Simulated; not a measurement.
The cell below belongs to a search over invented structures; it isn't taken from experiment.

Input and command of a plane-wave DFT calculation:

```yaml
crystal:
  lattice:
    - [3.72712527, 0.0, 0.0]
    - [0.0, 3.72712527, 0.0]
    - [0.0, 0.0, 11.94980137]
  atoms:
    - { symbol: Zr, position: [0.5, 0.5, 0.0] }
    - { symbol: Hg, position: [0.0, 0.0, 0.0] }
    - { symbol: Sb, position: [0.0, 0.0, 0.271106] }
    - { symbol: Sb, position: [0.5, 0.5, 0.5] }
    - { symbol: Sb, position: [0.0, 0.0, 0.728894] }
    - { symbol: S, position: [0.5, 0.5, 0.26817399] }
    - { symbol: S, position: [0.0, 0.0, 0.5] }
    - { symbol: S, position: [0.5, 0.5, 0.73182601] }
basis:
  ecutwfc: 420
kpoints:
  mp_grid: { grid: [4, 4, 2] }
hamiltonian:
  xc: pbe
scf:
  occupations: { method: gaussian, width: 0.2 }
  lower_state_search: "off"
output:
  forces: true
  stress: true
  eigenvalues: true
relax:
  adjacent_minimum: "off"
  f_tol: 0.08
  max_steps: 16
  cell: { stress_tol: 0.8 }
```

```bash
dft run input.yaml --threads 1 --pin off --max-ram 2560MiB --backend cpu --events-out ev --progress --plain --runs-dir out
```

Processor: Arm Neoverse V1, 1 thread, on a host shared with other jobs.

Question: How long does it run, and how much memory does it take?

Answer: About 79 s, peak memory 0.52 GiB. It solves 57 bands at 12 k points (after reduction by symmetry) with about 3905 plane waves (on the last cell), in 68 SCF iterations over 9 ionic steps.
